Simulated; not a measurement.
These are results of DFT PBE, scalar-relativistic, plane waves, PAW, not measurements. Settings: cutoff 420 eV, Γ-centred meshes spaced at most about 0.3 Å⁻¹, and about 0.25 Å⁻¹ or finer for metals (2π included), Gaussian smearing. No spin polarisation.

Each guess is relaxed in cell and atoms at zero pressure, on a coarse mesh first where it starts far from rest and then on a converged one. The steps can't lower the symmetry of the start, but it can rise. Energies are static (0 K, no zero-point motion).

Two unrelaxed guesses for Si2Se:

A.

Space group Pn-3m:1 (No. 224). a = 4.874 Å, b = 4.874 Å, c = 4.874 Å, α = 90.00°, β = 90.00°, γ = 90.00°
```tsv
atom	site	symmetry	x	y	z
Si	4c	.-3m	0.7500	0.7500	0.7500
Se	2a	-43m	0.0000	0.0000	0.0000
```

B.

Space group Pnnm (No. 58). a = 5.278 Å, b = 6.077 Å, c = 2.961 Å, α = 90.00°, β = 90.00°, γ = 90.00°
```tsv
atom	site	symmetry	x	y	z
Si	4g	..m	0.1617	0.3727	0.0000
Se	2a	..2/m	0.0000	0.0000	0.0000
```

Task: Which guess leads to the lower structure, and by how much?

Result: B ends lower, by 0.71 eV/atom. A: Pn-3m at 19.3 Å³/atom → Pn-3m (cuprite type) at 30.2 Å³/atom; B: Pnnm at 15.8 Å³/atom → Pnnm (anti-marcasite type) at 19.4 Å³/atom. Counting Se atoms around Si (those within 1.25 times the shortest such distance or 1.15 times the sum of covalent radii), the end of A has Si 2 and the end of B has Si 3. The end of B holds Si–Si pairs (shortest 2.46 Å); in the end of A the shortest Si–Si distance is 4.00 Å. End of A. Conventional cell: a = 5.656 Å. Si is surrounded by 2 Se at 2.45 Å; Se is surrounded by 4 Si at 2.45 Å. End of B. Conventional cell: a = 4.946 Å, b = 7.135 Å, c = 3.300 Å. Around Si lie 1 Si at 2.46 Å and 3 Se at 2.61–2.66 Å; Se has 6 Si at 2.61–2.66 Å.

Cells without such a test can be saddle points. Shaken at random and relaxed again, the end of B falls into a cell with space group Cm (No. 8), 0.45 eV/atom lower, so it is a saddle point or a shallow minimum. Neither end is the lowest form computed: that has space group C2/m (No. 12) and lies 0.50 eV/atom below the better end. Even the lowest of the cells shown lies +0.55 eV/atom against the elements. Some types were kept out of the candidates beforehand, so the set may lack a known form.
